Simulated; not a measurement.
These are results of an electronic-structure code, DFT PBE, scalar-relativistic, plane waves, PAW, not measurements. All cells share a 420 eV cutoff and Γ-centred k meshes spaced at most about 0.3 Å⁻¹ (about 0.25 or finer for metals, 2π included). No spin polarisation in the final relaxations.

All energies are static (0 K, no zero-point motion). All come from trial cells, and lower structures may exist.

**Question.** Order these relaxed structures of NbMo3S8 by energy, lowest first, with the energy over the lowest of them.
A.

Space group Cm (No. 8). a = 11.420 Å, b = 6.593 Å, c = 7.763 Å, α = 90.00°, β = 119.70°, γ = 90.00°
```csv
atom,site,symmetry,x,y,z
Nb,2a,m,0.0019,0.5000,0.5056
Mo,4b,1,0.7369,0.7118,0.4990
Mo,2a,m,0.5251,0.5000,0.4991
S,2a,m,0.7519,0.5000,0.2608
S,4b,1,0.5031,0.7488,0.2609
S,2a,m,0.7701,0.0000,0.3125
S,2a,m,0.7436,0.0000,0.7146
S,4b,1,0.9865,0.7570,0.7146
S,2a,m,0.7537,0.5000,0.7584
```

B.

Space group R-3m:H (No. 166). a = 6.465 Å, b = 6.465 Å, c = 20.760 Å, α = 90.00°, β = 90.00°, γ = 120.00°
| atom | site | symmetry | x | y | z |
| --- | --- | --- | --- | --- | --- |
| Nb | 3b | -3m | 0.6667 | 0.3333 | 0.8333 |
| Mo | 9d | .2/m | 0.6667 | 0.8333 | 0.8333 |
| S | 18h | .m | 0.4977 | 0.5023 | 0.7571 |
| S | 6c | 3m | 0.0000 | 0.0000 | 0.7584 |

**Answer.** A (0 meV/atom), B (63 meV/atom). Forms: A Cm; B R-3m. Counting S atoms around Mo and Nb (those within 1.25 times the shortest such distance or 1.15 times the sum of covalent radii, 1.27 where that leaves under three): A has Nb 6, Mo 6; B has Nb 6, Mo 6.

Weakly bound directions are ill-defined at this level, which has no dispersion term (Cm, R-3m), and this can change margins and order among such cells. In Cm, R-3m an odd number of electrons in the primitive cell allows no gap without spin; a larger cell or a magnetic state could open one. Cells relaxed within their symmetry can be saddle points. The Cm cell of NbMo3S8 came from shaking the R-3m one. Some structure types and database cells were kept out of the candidates from the start, so a known form may be missing.

Of two of the runs behind this (PBE cell relaxation; inputs of 12 atoms), the shorter took 82 s of wall time and the longer 3.6 min, on 4 threads of Arm Neoverse V1. Launch command: `dft run input.yaml --threads 4 --pin off --max-ram 8192MiB --backend cpu --events-out ev --progress --plain --runs-dir out`. The hosts were shared with other jobs. The program was a development build.
